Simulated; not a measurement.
Below is a relaxed structure of Cu2Sb. The cell was found from a structure generator's guess, not taken from experiment.

Computed with DFT PBE, scalar-relativistic, plane waves, PAW. Cutoff 420 eV, Γ-centred mesh, Gaussian smearing, no spin polarisation.

```
CELL_PARAMETERS angstrom
0.00000 3.04126 3.04126
3.04126 0.00000 3.04126
3.04126 3.04126 0.00000
ATOMIC_POSITIONS crystal
Cu 0.25000 0.25000 0.25000
Cu 0.75000 0.75000 0.75000
Sb 0.50000 0.50000 0.50000
```

The zero of energy is the elements' standard structures at the same level; no fitted shifts are applied.

Task: Find its symmetry and describe it.

Result: Fm-3m (No. 225), the anti-fluorite type. Conventional cell: a = 6.083 Å. Cu has 4 Sb at 2.63 Å and 6 Cu at 3.04 Å; Sb is surrounded by 8 Cu at 2.63 Å.

Task: How far does it lie from the elements in energy?

Result: +0.15 eV/atom. The separate elements lie lower, so it is unstable against them.

Task: Is it a metal?

Result: Yes, bands cross the Fermi level on the 14×14×14 mesh.

The last run used a 14×14×14 mesh for its 3-atom cell and Gaussian smearing of 0.10 eV. These runs have no spin–orbit coupling, which can matter for Sb. Symmetry constrained the relaxation, so the result can be a saddle point.

Wall-clock times with 3 atoms in the input, where recorded: PBE single point, 1.4 s; PBE cell relaxation (2 runs), 6.9 to 13 s each. They ran on one thread of Intel Xeon 6975P-C (Granite Rapids). Each time covers all that its run computed. The hosts were shared with other jobs. The program was a development build.
